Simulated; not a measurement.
MoSe2 as a single layer and stacked, in the program: the sheet was relaxed with r2SCAN, the bulk with r2SCAN+rVV10. Spin-unpolarised throughout; all numbers are computed.

- 2H monolayer: in-plane lattice: a = 3.319 Å, b = 3.319 Å, γ = 120.0°; thickness between the outer nuclei 3.31 Å. Mo is surrounded by 6 Se at 2.53 Å; Se is surrounded by 3 Mo at 2.53 Å.
- 2H-MoS2 type: the symmetry is P6_3/mmc (No. 194, hexagonal); conventional cell a = 3.305 Å, c = 13.088 Å, 20.64 Å³ an atom. Around Mo lie 6 Se at 2.53 Å; around Se lie 3 Mo at 2.53 Å.

Bulk gaps (eV; d direct, i indirect): 2H-MoS2 type: PBE 0.92 i (Γ → K–Γ (0.50)), r2SCAN 1.00 i (Γ → K–Γ (0.45)), HSE06 1.39 i (Γ → K–Γ (0.45)), PBE0 2.05 i (Γ → K–Γ (0.45)).

Problem. What happens to the gap in the single layer?

Solution. PBE 1.43 d (K), r2SCAN 1.52 d (K), HSE06 1.86 d (K), PBE0 2.52 d (K) eV. With PBE that is +0.51 eV against 2H-MoS2 type. With r2SCAN that is +0.52 eV against 2H-MoS2 type. With HSE06 that is +0.47 eV against 2H-MoS2 type. With PBE0 that is +0.47 eV against 2H-MoS2 type.

Problem. How does the in-plane lattice length compare?

Solution. 3.319 Å in the sheet, 3.305 Å in 2H-MoS2 type (the functionals differ).

The runs are scalar-relativistic, without spin-orbit coupling.

Where an edge lies off the special points, it is a point of the mesh or the k point where a search put PBE's edge or least direct gap, reused for the other functionals, whose own edges may lie a little apart; PBE's own value is read along its path and can be a few hundredths of an eV high.

The meshes of the hybrids are coarse, so their gaps aren't converged to the digits shown.

Run times: 13 timed runs behind this (inputs of 3 to 6 atoms) took 2.8 to 49 s of wall time each (median 20 s), on 2 to 8 threads of AMD EPYC 7R13 (Zen 3) or Intel Xeon Platinum 8488C (Sapphire Rapids), plus one NVIDIA H100 GPU for 4 of the runs. The hosts were shared, and the program was a development build.
